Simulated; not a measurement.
Notes on LiCdBO₃

```yaml
crystal:
  lattice:
    - [2.03432, 3.82837, 2.70546]
    - [6.32692, -0.07691, 0.06775]
    - [-0.09398, 0.06717, -5.27944]
  atoms:
    - { symbol: B, position: [0.19572, 0.74687, 0.93094] }
    - { symbol: B, position: [0.80242, 0.26487, 0.06720] }
    - { symbol: O, position: [0.37654, 0.81831, 0.86081] }
    - { symbol: O, position: [0.62095, 0.18812, 0.15561] }
    - { symbol: O, position: [0.26755, 0.71236, 0.21677] }
    - { symbol: O, position: [0.72977, 0.30299, 0.77495] }
    - { symbol: Li, position: [0.44425, 0.32349, 0.35993] }
    - { symbol: Li, position: [0.56142, 0.67703, 0.60737] }
    - { symbol: Cd, position: [0.15210, 0.25437, 0.74737] }
    - { symbol: Cd, position: [0.84592, 0.76865, 0.26302] }
    - { symbol: O, position: [0.02782, 0.32478, 0.27843] }
    - { symbol: O, position: [0.96347, 0.68587, 0.71746] }
```

Level: r2SCAN, no spin polarisation; 500 eV; 5×3×4 (shifted by 0.5, 0, 0.5 steps) mesh; fermi-dirac occupations (width 0.0211 eV); the program, fixed geometry.

Stress: The pressure is 6.3 GPa (compression positive), so with the atoms held at these fractions the cell would first expand; the forces are large, so a full relaxation may end otherwise. The principal stresses -3.3, 1.8, 20.6 GPa differ, so its shape would change too.
Formation energy: -2.08 eV an atom against the elements' usual phases (free molecules for gases, crystals otherwise, with no correction for O₂ or N₂), so it is bound against them; other compounds may still compete. Relaxing would lower it.
Electronic structure: The gap on the k mesh is 3.49 eV; the mesh may miss the band edges, so the true gap of this level can be smaller.
Band edges: Within 0.7 eV of the edges, the states project mainly on O p (91 %) below the gap and on Cd s (36 %), Li s (23 %) and O s (21 %) above it.
Forces: The largest is on O11: 3.74 eV/Å, components (2.03, 2.69, -1.62). It makes 174° with the line to a nearest neighbour, B2 at 1.30 Å, pointing away from it.

Origin: a known structure type with other elements, at an estimated volume, so it need not be a known compound. Caveats: an odd or shifted mesh can miss the band edges, so this level's true gap may be smaller; atoms or cell far from equilibrium.

The run behind this (12 atoms in its input) took 54 s on one thread (processor not recorded). The program was a development build.
